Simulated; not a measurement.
Gd interstitial in GdCo2B2

Level of theory: PBEsol, collinear spin, scalar-relativistic; plane waves to 420 eV (PAW set soft_2), k-mesh 4×4×2 shifted by half a step.

The relaxed host crystal (no gap at this level of theory):

```
CELL_PARAMETERS angstrom
-1.75918 1.75918 4.70610
1.75918 -1.75918 4.70610
1.75918 1.75918 -4.70610
ATOMIC_POSITIONS crystal
Gd 0.00000 0.00000 0.00000
Co 0.75000 0.25000 0.50000
Co 0.25000 0.75000 0.50000
B 0.34684 0.34684 0.00000
B 0.65316 0.65316 0.00000
```

Supercell of 20 atoms, rows of the matrix [[-1,1,0],[1,1,2],[1,1,0]] times the cell vectors; Gd interstitial at (0.167, 0.500, 0.667) in fractions of the cell above. Atoms are relaxed at the host's cell, from a start shaken by 0.05 Å near the defect.

Distances from the added Gd (Å), by shell of the perfect crystal:

```csv
shell,perfect crystal,"relaxed, charge 0"
2 Gd,1.85,2.40
2 B,1.86,2.35
2 Co,2.43,2.58
```

| charge | moment of the cell (μB) | gap of the cell on the mesh (eV) |
| --- | --- | --- |
| 0 | 35.37 | 0.00 |

At charge 0 the unpaired electrons sit on atoms with moments (μB): 5 Gd of 6.69 to 6.89.

No formation energy is given, since most atoms moved, so the host may distort by itself.

Relaxed cell at charge 0:

```
GdCo2B2 Gd_i charge 0
1.0
     3.5184   -3.5184    0.0000
     3.5184    3.5184    0.0000
     0.0000    0.0000    9.4122
Gd Co B
5 8 8
Direct
  0.9775 0.8817 0.0001
  0.4927 0.0065 0.5001
  0.6177 0.5220 0.0001
  0.9948 0.5045 0.5001
  0.1789 0.3205 0.0001
  0.7408 0.2480 0.2639
  0.2496 0.2497 0.7314
  0.2512 0.7585 0.2639
  0.7358 0.7634 0.7263
  0.2496 0.2497 0.2688
  0.7407 0.2480 0.7362
  0.7358 0.7635 0.2738
  0.2512 0.7585 0.7362
  0.9808 0.5184 0.7996
  0.4942 0.5037 0.3718
  0.4988 0.0004 0.8398
  0.9955 0.0050 0.3718
  0.9809 0.5184 0.2006
  0.4942 0.5037 0.6284
  0.4988 0.0005 0.1603
  0.9955 0.0050 0.6284
```

Caveats: Gd without a U keeps its half-filled shell, but its 4f levels lie too near the Fermi level; open f or d shells may hold a state above the lowest; most atoms moved far, the host may distort by itself; small supercell, so energies and levels can be off by tenths of an eV; one random start near the defect, so other minima are possible; the structure is a trial one, which the measured volume doesn't suit well.

Wall times, where recorded: PBEsol single point (20 atoms), 5.8 s; PBEsol cell relaxation (2 runs, 5 atoms), 31 to 42 s each; PBEsol relaxation (21 atoms), 11 min. They ran on 8 threads of Arm Neoverse V1. Launch command: `dft run input.yaml --threads 8 --pin off --max-ram 14336MiB --backend cpu --events-out ev --progress --plain --runs-dir out`. This isn't a like-for-like benchmark. The machines were shared, and the program was a development build.
